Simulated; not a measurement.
An input (plane waves, PAW) for WC-type EuSe that has something wrong with it:

```yaml
crystal:
  lattice:
    - [4.2594344422, 0.0, 0.0]
    - [-2.1297172211, 3.6887784327, 0.0]
    - [0.0, 0.0, 3.9076739072]
  atoms:
    - { symbol: Eu, position: [-3.700743415525e-17, 0.0, 0.0], spin: 7.0 }
    - { symbol: Se, position: [0.6666666666667, 0.3333333333333, 0.5] }
basis:
  ecutwfc: 420
  ecutrho_ratio: 4
kpoints:
  mp_grid: { grid: [6, 6, 6] }
hamiltonian:
  xc: pbe
  hubbard: { sites: [{ species: Eu, l: g, u_eff: 4.0 }] }
scf:
  occupations: { method: gaussian, width: 0.05 }
  max_iter: 80
output:
  forces: true
  stress: true
magnetization:
  spin_polarized: true
```

Launched as:
```sh
dft run input.yaml --threads 2 --pin off --max-ram 2662MiB --backend cpu --events-out ev --progress --plain --runs-dir out
```

Q: What is wrong with it?

A: A U on a shell that isn't there. Against the sound input: hamiltonian.hubbard: {"sites": [{"species": "Eu", "l": "f", "u_eff": 6.0}]} → {"sites": [{"species": "Eu", "l": "g", "u_eff": 4.0}]} (the cap on iterations is only a precaution).

What the program printed:

```
Error: YAML parse error: error: line 16 column 12: hamiltonian.hubbard: unknown variant `g`, expected one of `s`, `p`, `d`, `f`
  --> <input>:16:12
   |
```

The input was refused before any iteration. Run time: 0.02 s on 2 threads of Arm Neoverse V1, with other jobs on the host, peak memory 0.022 GiB. The run before the change (PBE+U (U_eff = 6 eV on Eu 4f), 420 eV, 6×6×6 mesh) gave:

| run | P (GPa) | gap on the mesh (eV) | cell moment (μB) | largest force component (eV/Å) |
| --- | --- | --- | --- | --- |
| sound | -0.1 | 1.15 | 7.00 | 0.000 |

The two runs also differ in their start: the sound one had the moments 7.60, 0.00 μB typed, and went on from the state of an earlier run.

The start was a prototype's sites filled with these elements. The Crystallography Open Database lists the compound in space group Fm-3m (rock salt), so this is a trial structure.

Of that run: The run wasn't fully tested for a lower electronic state. The moments were started parallel, and the real magnetic order may be another.
